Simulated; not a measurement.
## A plane-wave run on Rb2PtF6

input.yaml

```yaml
crystal:
  lattice:
    - [6.015958, 0.0, 0.0]
    - [-3.007979, 5.209976, 0.0]
    - [0.0, 0.0, 4.846188]
  atoms:
    - { symbol: F, position: [0.15, 0.85, 0.25] }
    - { symbol: F, position: [0.15, 0.3, 0.25] }
    - { symbol: F, position: [0.7, 0.85, 0.25] }
    - { symbol: F, position: [0.85, 0.15, 0.75] }
    - { symbol: F, position: [0.3, 0.15, 0.75] }
    - { symbol: F, position: [0.85, 0.7, 0.75] }
    - { symbol: Pt, position: [0.0, 0.0, 0.0] }
    - { symbol: Rb, position: [0.3333, 0.6667, 0.74] }
    - { symbol: Rb, position: [0.6667, 0.3333, 0.26] }
  symmetry: { tolerance: 0.0003 }
kpoints:
  mp_grid: { grid: [5, 5, 5], shift: [0, 0, 0] }
  band_path:
    path:
      - [0.0, 0.0, 0.0]
      - [0.5, 1.7e-07, 0.0]
      - [0.33333333, 0.3333335, 0.0]
      - [0.0, 0.0, 0.0]
      - [0.0, 0.0, 0.5]
      - [0.5, 1.7e-07, 0.5]
      - [0.33333333, 0.3333335, 0.5]
      - [0.0, 0.0, 0.5]
      - [0.5, 1.7e-07, 0.5]
      - [0.5, 1.7e-07, 0.0]
      - [0.33333333, 0.3333335, 0.5]
    npoints: 6
magnetization:
  spin_polarized: false
scf:
  occupations: { method: fermi_dirac, width: 0.0242 }
  lower_state_search: "off"
  max_iter: 200
hamiltonian:
  pseudopotentials: { kind: paw }
  xc: pbe
basis:
  ecutwfc: 420
  fft_grid_basis: typed
output:
  forces: true
  stress: true
  eigenvalues: true
  bader: true
  populations: true
  elf: true
  write_potential: true
  volumetric_format: npy
  dos:
    e_range: [-12, 8]
    de: 0.05
    projected: { site_lists: { F: [F], Pt: [Pt], Rb: [Rb] } }
checkpoint:
  read: saved_state
```

The run starts from an earlier solution of this cell. 

Parts of the output:

```
SCF iter   1: F=—  Δρ=6.94e-4  dr2=4.55e-4
SCF iter   2: F=—  Δρ=3.14e-4  dr2=6.17e-5
SCF iter   3: F=—  Δρ=1.27e-4  dr2=1.57e-5
SCF iter   4: F=—  Δρ=5.72e-5  dr2=4.69e-6
SCF iter   5: F=—  Δρ=1.73e-5  dr2=2.74e-7
SCF iter   6: F=-23910.4138 eV  Δρ=3.02e-6  dr2=1.18e-8
Free energy (F): -23910.4138 eV
Harris-Foulkes:  -23910.4138 eV  (|F-HF|=9.79e-9)
Internal energy: -23910.4138 eV  (E = F + TS)
E sigma→0 (E₀):  -23910.4138 eV
Fermi energy:    5.2666 eV
--- Per-component energies (eV) ---
  E_band       = -787.4081
  E_kinetic    = 2252.1697
  E_local      = -8366.9443  (includes V_loc(G=0)·N_el)
  E_nonlocal   = 986.1001
  E_hartree    = 3141.1696
  E_xc         = -999.7213
  E_vxc        = -1187.4404  (∫ρ·V_xc dr)
  E_paw        = -15889.7387  (= ΣΔE_a)
  E_vpaw       = -753.6489  (= ΣTr[D̂ρ^β])
  E_aug_tail   = 0.0125  (compensation charges beyond the density's cutoff)
  E_ewald      = -5033.4614
  E_smearing   =  0.0000  (= −TS)
--- Forces (eV/Å), atoms counted from 1 ---
  atom   1  F      0.1161    -0.0670    -0.5909
  atom   2  F      0.0000     0.1340    -0.5909
  atom   3  F     -0.1161    -0.0670    -0.5909
  atom   4  F     -0.1161     0.0670     0.5909
  atom   5  F      0.1161     0.0670     0.5909
  atom   6  F      0.0000    -0.1340     0.5909
  atom   7  Pt     0.0000     0.0000     0.0000
  atom   8  Rb     0.0000     0.0000    -0.1486
  atom   9  Rb     0.0000     0.0000     0.1486
--- Stress (GPa, compression-positive) ---
        1.1882       0.0000       0.0000
        0.0000       1.1882       0.0000
        0.0000       0.0000      -1.0090
  P = ⅓ Tr σ = 0.4558 GPa (4.558 kbar)
--- Löwdin populations: 9 sites ---
  site symbol       q [e]
     0      F      7.5242
     1      F      7.5242
     2      F      7.5242
     3      F      7.5242
     4      F      7.5242
     5      F      7.5242
     6     Pt     16.2256
     7     Rb      8.1603
     8     Rb      8.1603
  spilling = 0.0040 (of n_electrons = 78.0000)
--- Bader charges: 9 sites ---
  site symbol  charge [e]  shift [e]
     0      F     -0.6139     0.0006
     1      F     -0.6139     0.0006
     2      F     -0.6139     0.0006
     3      F     -0.6139     0.0006
     4      F     -0.6139     0.0006
     5      F     -0.6139     0.0006
     6     Pt      1.8515     0.0039
     7     Rb      0.9160     0.0000
     8     Rb      0.9160     0.0000
```

Absolute energies hang on the potentials; compare differences alone.

Origin: a known structure type with other elements, at an estimated volume, so it need not be a known compound.

The run behind this (9 atoms in its input) took 63 s of wall time on one thread (processor not recorded). The program was a development build.
